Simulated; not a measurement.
The elements of this relaxed trial crystal are hidden behind letters.

```
lattice vectors (Å)
   4.2205    0.0000    0.0000
  -2.1102    3.6550    0.0000
   0.0000    0.0000   14.1038
fractional positions
X 0.6667 0.3333 0.7508
X 0.3333 0.6667 0.0119
X 0.3333 0.6667 0.4900
Z 0.6667 0.3333 0.2539
Q 0.6667 0.3333 0.4185
Q 0.6667 0.3333 0.9410
Q 0.3333 0.6667 0.2041
Q 0.3333 0.6667 0.6800
```

Computed with DFT PBE, scalar-relativistic, plane waves, PAW. The final run on the 8-atom cell used 420 eV, a Γ-centred 12×12×4 mesh, 0.10 eV smearing and no spin polarisation.

| Quantity | Value |
| --- | --- |
| Space group | P3m1 (No. 156) |
| Conventional cell | a = 4.220 Å, c = 14.104 Å |
| Volume per atom | 27.20 Å³ |
| Density | 4.42 g/cm³ |
| Formation energy | +0.11 eV/atom |
| Gap on the 12×12×4 mesh of the 8-atom cell | 0 eV (the bands overlap slightly) |

Energies are uncorrected and count from the elements' standard states at the same level.

Problem. X is a p-block element of period 3, Z is a p-block element of period 2 and Q is a p-block element of period 5. Which elements are they?

Solution. X = Al, Z = B, Q = Sb, so the formula is Al3BSb4. Density times volume gives a mean mass of 4.42 × 27.20/1.6605 = 72.4 u per atom, and this set has 72.3 u. Al on its first site is surrounded by 4 Sb at 2.63–2.68 Å; B is surrounded by 1 Sb at 2.32 Å and 3 Sb at 2.54 Å; Sb on its first site is surrounded by 1 B at 2.32 Å and 3 Al at 2.64 Å; 5 more sites not described. Other sets within the hints have nearly the same mass, so mass alone doesn't settle it; this one was computed.

These runs have no spin–orbit coupling, which can matter for Sb. The zero gap may come from the functional, which often closes small gaps, or the cell may be a true semimetal. Symmetry constrained the relaxation, so the result can be a saddle point. Another cell of Al3BSb4 relaxed alike, in P-43m, lies 38 meV/atom lower, so this cell isn't the stable form at this level.

Wall times with 8 atoms in the input, where recorded: PBE single point, 9.5 s; PBE cell relaxation (3 runs), 91 s to 5.8 min each. They ran on one thread of Arm Neoverse V1. Launch command: `dft run input.yaml --threads 1 --pin off --max-ram 2560MiB --backend cpu --events-out ev --progress --plain --runs-dir out`. This isn't a like-for-like benchmark. The hosts were shared with other jobs. The program was a development build.
